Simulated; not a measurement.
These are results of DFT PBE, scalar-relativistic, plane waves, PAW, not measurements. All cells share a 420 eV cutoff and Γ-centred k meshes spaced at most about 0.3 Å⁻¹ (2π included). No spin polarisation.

Each guess is relaxed in cell and atoms at zero pressure, on a coarse mesh first where it starts far from rest and then on a converged one. The steps can't lower the symmetry of the start, but it can rise. Energies are static (0 K, no zero-point motion).

Two unrelaxed guesses for AlB3As4:

Guess 1.

```cif
data_structure
_symmetry_space_group_name_H-M 'P-43m'
_symmetry_Int_Tables_number 215
_cell_length_a 5.1205
_cell_length_b 5.1205
_cell_length_c 5.1205
_cell_angle_alpha 90.000
_cell_angle_beta 90.000
_cell_angle_gamma 90.000
_cell_volume 134.25
loop_
_atom_site_label
_atom_site_type_symbol
_atom_site_symmetry_multiplicity
_atom_site_Wyckoff_symbol
_atom_site_fract_x
_atom_site_fract_y
_atom_site_fract_z
_atom_site_occupancy
Al1 Al 1 a 0.00000 0.00000 0.00000 1
B1 B 3 c 0.00000 0.50000 0.50000 1
As1 As 4 e 0.25000 0.25000 0.75000 1
```

Guess 2.

```cif
data_structure
_symmetry_space_group_name_H-M 'Pmm2'
_symmetry_Int_Tables_number 25
_cell_length_a 3.6207
_cell_length_b 7.2414
_cell_length_c 5.1205
_cell_angle_alpha 90.000
_cell_angle_beta 90.000
_cell_angle_gamma 90.000
_cell_volume 134.25
loop_
_atom_site_label
_atom_site_type_symbol
_atom_site_symmetry_multiplicity
_atom_site_Wyckoff_symbol
_atom_site_fract_x
_atom_site_fract_y
_atom_site_fract_z
_atom_site_occupancy
Al1 Al 1 a 0.00000 0.00000 0.00000 1
B1 B 2 h 0.50000 0.25000 0.50000 1
B2 B 1 b 0.00000 0.50000 0.00000 1
As1 As 1 c 0.50000 0.00000 0.75000 1
As2 As 2 g 0.00000 0.25000 0.25000 1
As3 As 1 d 0.50000 0.50000 0.75000 1
```

Problem. Which guess leads to the lower structure, and by how much?

Solution. Guess 2 ends lower, by 58 meV/atom. Guess 1: P-43m at 16.8 Å³/atom → P-43m at 16.3 Å³/atom; Guess 2: Pmm2 at 16.8 Å³/atom → Pmm2 at 16.1 Å³/atom. Counting As atoms around Al and B (those within 1.25 times the shortest such distance or 1.15 times the sum of covalent radii), the end of guess 1 and the end of guess 2 both have Al 4, B 4. End of guess 1. Conventional cell: a = 5.066 Å. Al is surrounded by 4 As at 2.34 Å; B has 4 As at 2.15 Å; around As lie 3 B at 2.15 Å and 1 Al at 2.34 Å. End of guess 2. Conventional cell: a = 3.532 Å, b = 7.170 Å, c = 5.082 Å. Al is surrounded by 4 As at 2.37–2.41 Å; B on a site of symmetry m has 4 As at 2.13–2.15 Å; As on a site of symmetry mm2 is surrounded by 2 B at 2.14 Å and 2 Al at 2.37 Å; 3 more sites not described.

Ends held by symmetry can be saddle points. Neither end is the lowest form computed: that has Al and B ordered on zinc blende sites, space group P-4m2 (No. 115) and lies 8 meV/atom below the better end. Some structure types and database cells were kept out of the candidates from the start, so a known form may be missing.
